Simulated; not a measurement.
**Calculated 33S NMR of the central transition for S₂O₅F₂**

Cell: a COD entry whose atoms were relaxed with PBE, the cell held.

Space group P-42_1c (No. 114); a = 7.5214, c = 9.2610 Å.

| site | Wyckoff | site symmetry | x | y | z |
| --- | --- | --- | --- | --- | --- |
| S | 8e | 1 | 0.6750 | 0.0790 | 0.1367 |
| O9 | 4d | 2.. | 0.5000 | 0.0000 | 0.2215 |
| O13 | 8e | 1 | 0.7090 | 0.9773 | 0.0102 |
| O21 | 8e | 1 | 0.7990 | 0.1120 | 0.2492 |
| F | 8e | 1 | 0.5950 | 0.2614 | 0.0879 |

One atom of each set is listed.

The numbers come from a DFT calculation (r2SCAN, plane waves and PAW, scalar-relativistic, 500 eV cutoff, Γ-centred 3×3×3 k-points, Fermi–Dirac smearing 0.02 eV).

33S has I = 3/2 and Q = -69.40 mb (Pyykkö 2018); at 14.1 T its Larmor frequency is ν₀ = 46.1 MHz. Only the quadrupole interaction is simulated: positions count from each site's isotropic chemical shift, and shift anisotropy, dipolar and J coupling are left out.

(1) Simulate the second-order pattern (static powder, Gaussian broadening 50 kHz) of site S (3 O at 1.42–1.64 Å, 1 F at 1.56 Å).

Results:

(1) The calculation gives C_Q = 18.1 MHz and η = 0.36, so ν_Q = 9.03 MHz and the centre of gravity lies at -3996 ppm (-184 kHz).

```tsv
offset (kHz)	height
-874.6	0
-830.6	5
-786.5	31
-742.5	46
-698.5	49
-654.5	51
-610.4	54
-566.4	58
-522.4	63
-478.4	69
-434.3	81
-390.3	100
-346.3	91
-302.3	76
-258.3	69
-214.2	65
-170.2	63
-126.2	61
-82.2	61
-38.1	60
5.9	57
49.9	50
93.9	52
138.0	58
182.0	68
226.0	92
270.0	92
314.1	58
358.1	47
402.1	30
446.1	4
490.1	0
```

With ν_Q/ν₀ up to 0.20, terms beyond second order are no longer negligible.

The largest force is 0.9 eV/Å, so the atoms aren't at the calculated equilibrium and relaxing them would move these values.

Hardware: 1 thread of Intel Xeon Platinum 8488C (Sapphire Rapids) (x86_64; 44 cores open to the job, memory cap 3.0 GiB, no GPU), a shared host with a load of 0.6 a core. Wall time 1.7 min, CPU time 1.7 min, peak memory 1.9 GiB.
